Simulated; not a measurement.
**Zn, omega (AlB2-type): geometry optimisation**

Level of theory: DFT, r2SCAN, plane waves (500 eV) with PAW, scalar-relativistic. (PAW data from PBE, frozen cores regenerated.)

k-point mesh 8×8×12, Fermi-Dirac smearing 0.1 eV, no spin polarisation. Cell and atoms relax.

Starting structure:

```
CELL_PARAMETERS angstrom
4.41325 0.00000 0.00000
-2.20662 3.82198 0.00000
0.00000 0.00000 2.70532
ATOMIC_POSITIONS crystal
Zn 0.00000 0.00000 0.00000
Zn 0.33333 0.66667 0.50000
Zn 0.66667 0.33333 0.50000
```

The pressure at the start is -2.8 GPa. By how much does the volume change?

From 15.21 to 14.65 Å³ per atom, -3.7 %. The final cell has a = 4.353 Å, c = 2.678 Å (c/a = 0.615).

How much energy does the relaxation gain?

5.3 meV per atom.

The r2SCAN relaxation behind this (3 atoms in its input) took 82 s of wall time on one thread of Intel Xeon Platinum 8259CL (Skylake/Cascade Lake). The host was shared with other jobs. The program was a development build.
